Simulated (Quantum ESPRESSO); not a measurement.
PdBr2, 3 atoms in the cell. The structure is cubic, space group Fm-3m (No. 225). Conventional cell: a = 6.759 Å, b = 6.759 Å, c = 6.759 Å, α = 90.00°, β = 90.00°, γ = 90.00°. Pd (site symmetry m-3m) has 8 Br at 2.93 Å as nearest neighbours. Around Br (site symmetry -43m) lie 4 Pd at 2.93 Å. The cell comes from a database or a generator and needn't be the stable form of this composition.

```yaml
Program: Quantum ESPRESSO 7.5
Task: single point
Functional: PBE
Potentials_or_basis: JTH 2.0 PBE
Cutoff: 490 eV
Density_cutoff: 2939 eV
k_mesh: 3 × 3 × 3
Occupations: gaussian, width 0.05 eV
Spin: collinear spin, ferromagnetic start
Starting_moments: "[2.0, 0.0, 0.0] μB"
Hubbard_terms: Pd d U = 3 eV
Hubbard_projectors: ortho-atomic
Double: 3
Magnetic_state_asked_for: free
Moments_locked: none
Start_of_the_occupations: crystal_field
Formal_shell_electrons: 1 d8
Mixing_beta: 0.3
SCF_threshold: 1e-12 Ry
Most_SCF_iterations: 100
Mixing_ndim: 12
Diago_david_ndim: 4
Mixing_mode: local-TF
Nosym: yes
```

Potentials or basis: JTH 2.0 PBE.

Command:

```bash
$ OMP_NUM_THREADS=1 pw.x -in pw.in > pw.out
$ OMP_NUM_THREADS=1 pp.x -in pp_density.in > pp_density.out
$ OMP_NUM_THREADS=1 pp.x -in pp_potential.in > pp_potential.out
$ OMP_NUM_THREADS=1 pp.x -in pp_spin.in > pp_spin.out
```

Hardware: 1 thread of AMD EPYC 9R14 (Zen 4), with other jobs on the host.

Q: Estimate the wall time of this run.

A: Run time: 67 s on 1 thread of AMD EPYC 9R14 (Zen 4), with other jobs on the host, peak memory 0.18 GiB. Counts: scf iterations 33, k pools 1, bands 27, k points 14, g dense 27941.
